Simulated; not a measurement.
**Two states of FeBRh**

```
B Rh Fe
1.0
     2.52976    0.01555   -0.02303
     0.53478    2.91704    0.06060
    -0.08761    0.21338    9.29190
B Rh Fe
2 2 2
Direct
  0.67304 0.40644 0.04634
  0.40632 0.92661 0.14330
  0.95726 0.14575 0.32835
  0.94525 0.12142 0.69844
  0.44134 0.63036 0.51597
  0.45019 0.66783 0.88966
```

The numbers come from plane-wave PAW DFT: r2SCAN, with U = 7.53 eV and J = 0.48 eV on Fe d, U = 4.06 eV and J = 0.8 eV on Rh d (all-electron-ortho-atomic projectors), 500 eV, 7×6×2 (shifted by 0, 0, 0.5 steps) k points, fermi-dirac occupations (width 0.1 eV). Nothing was relaxed.

State A: Rh4 up, Fe5 up, Fe6 up (collinear spin). State B: Rh4 up, Fe5 up, Fe6 down (collinear spin).

Task: Which state is lower, and how do they differ?

Result: State A is lower by 5.1 meV an atom at zero smearing; in free energy at this smearing B lies +4.5 meV an atom from A. So small a gap isn't resolved on this mesh where a state is a metal.

| state | free energy (meV/atom) | largest moment in a small sphere (μB) | net moment (μB/cell) | gap on mesh (eV) | pressure (GPa) | largest force (eV/Å) |
| --- | --- | --- | --- | --- | --- | --- |
| A | 0.0 | 3.52 | 7.12 | metal | 24.1 | 9.55 |
| B | 4.5 | 3.52 | 1.36 | metal | 23.6 | 9.52 |

Origin: two films stacked, so it need not be a known compound. Caveats: the k mesh is coarse if the cell is a metal; atoms or cell far from equilibrium.

Of two timed runs behind this (inputs of 6 atoms), the shorter took 2.2 min of wall time and the longer 3.1 min, on one thread (processor not recorded). The program was a development build.
